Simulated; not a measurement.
# GeSe2: the cost of one run

Method: DFT PBE+D3(BJ), scalar-relativistic, plane waves, PAW.

19 further runs of the same task are left out: 19 set aside as unsound or not needed. Runs told in other sessions of the task aren't counted.

## (1) The starting structure

Symmetry: P-3m1, No. 164, trigonal system. Conventional cell: a = 3.302 Å, b = 3.302 Å, c = 32.000 Å, α = 90.00°, β = 90.00°, γ = 120.00°. Ge (site symmetry -3m) has 6 Se at 2.50 Å in its first shell of neighbours. Around Se (site symmetry 3m) lie 3 Ge at 2.50 Å.

Structure file:

```
Ge Se
1.0
     3.30200    0.00000    0.00000
    -1.65100    2.85962    0.00000
     0.00000    0.00000   32.00000
Ge Se
1 2
Cartesian
  0.0000 0.0000 16.0000
  0.0000 1.9064 17.6235
  1.6510 0.9532 14.3765
```

This is the geometry of the first run shown, built on a cell relaxed beforehand with the same method.

## (2) The scan

Atoms count from 1 in the order of the input.

The lattice constant and the thickness of a sheet are varied, nothing relaxed.

The axes are (1) lattice constant a of the sheet (both vectors scaled alike): 7 values from 3.302 to 3.876 Å; (2) thickness: height of Se2 above Se3, all heights scaled alike: 7 values from 2.720 to 3.352 Å.

Nothing else is relaxed. Points are written as (first, second).

## (3) Point (3.302 Å, 3.247 Å)

Along c the cell is not periodic, so the sheet has no images above or below.

input.yaml

```yaml
crystal:
  lattice:
    - [3.302, 0.0, 0.0]
    - [-1.651, 2.8596158833, 0.0]
    - [0.0, 0.0, 32.0]
  atoms:
    - { symbol: Ge, position: [0.0, 0.0, 0.5] }
    - { symbol: Se, position: [0.3333333333, 0.6666666667, 0.550734375] }
    - { symbol: Se, position: [0.6666666667, 0.3333333333, 0.449265625] }
  periodic: [true, true, false]
basis:
  ecutwfc: 420
kpoints:
  mp_grid: { grid: [15, 15, 1] }
hamiltonian:
  xc: pbe
  pseudopotentials: { kind: paw, paw: { folder: soft_1 } }
  dispersion: d3bj
scf:
  occupations: { method: gaussian, width: 0.1 }
output:
  forces: true
  stress: true
  eigenvalues: true
```

Started as:

```bash
> dft run input.yaml --threads 1 --pin off --max-ram 3072MiB --backend cpu --events-out ev --progress --plain --runs-dir out
```

What time and memory should one allow on 1 thread of Arm Neoverse N1, shared host?

About 26 s, with a peak of 0.56 GiB.
